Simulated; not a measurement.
## In4P3N (ordering on zincblende) by several functionals

All numbers come from a plane-wave code. All values are calculated for a non-magnetic cell, which may be hypothetical.

The cell is In4P3N as one 8-atom ordering (P-43m) on the zincblende lattice; cell and atoms were relaxed with r2SCAN. Space group P-43m (No. 215), cubic; a = 5.678 Å in the conventional setting, 22.89 Å³ an atom. N has 4 In at 2.25 Å; In has 1 N at 2.25 Å and 3 P at 2.54 Å; P has 4 In at 2.54 Å.

Gaps on the r2SCAN cell, each the least over its mesh and the special points:

| level | k mesh | gap (eV) | kind | edges | least direct gap (eV) | rough cost |
| --- | --- | --- | --- | --- | --- | --- |
| PBE | 4×4×4 | none (overlap 0.04) | – | – | – | 40 core-seconds |
| PBE+SOC | 4×4×4 | none (overlap 0.06) | – | – | – | 100 core-seconds |
| r2SCAN | 4×4×4 | 0 | – | – | – | 30 core-seconds |
| HSE06 | 4×4×4 | 0.32 | direct | Γ | 0.32 | 8 core-minutes |

All runs use a smearing of 0.02 eV.
Wave cutoffs: 420 eV, 500 eV (r2SCAN).
Costs come from shared machines and give only the order; PBE's includes the band path. The runs had 4 threads of Arm Neoverse V1 (shared host).

With HSE06 the gap is 0.32 eV and direct, at Γ. With PBE+SOC the bands overlap by 0.06 eV (counted from 1, band 72 peaks at Γ and band 73 bottoms out at R): no gap. With so small a gap spin-orbit coupling can invert the bands, which the size of the gap doesn't show: the edges may have crossed and parted again.

The levels disagree on the kind of gap: direct with HSE06; zero gap with r2SCAN; no gap with PBE, PBE+SOC.

Only the levels marked +SOC include spin-orbit coupling.

Gaps or overlaps of about a tenth of an eV are at the limit of these meshes: between the points read a gap can be smaller or closed.

The meshes of the hybrids are coarse, so their gaps aren't converged to the digits shown.
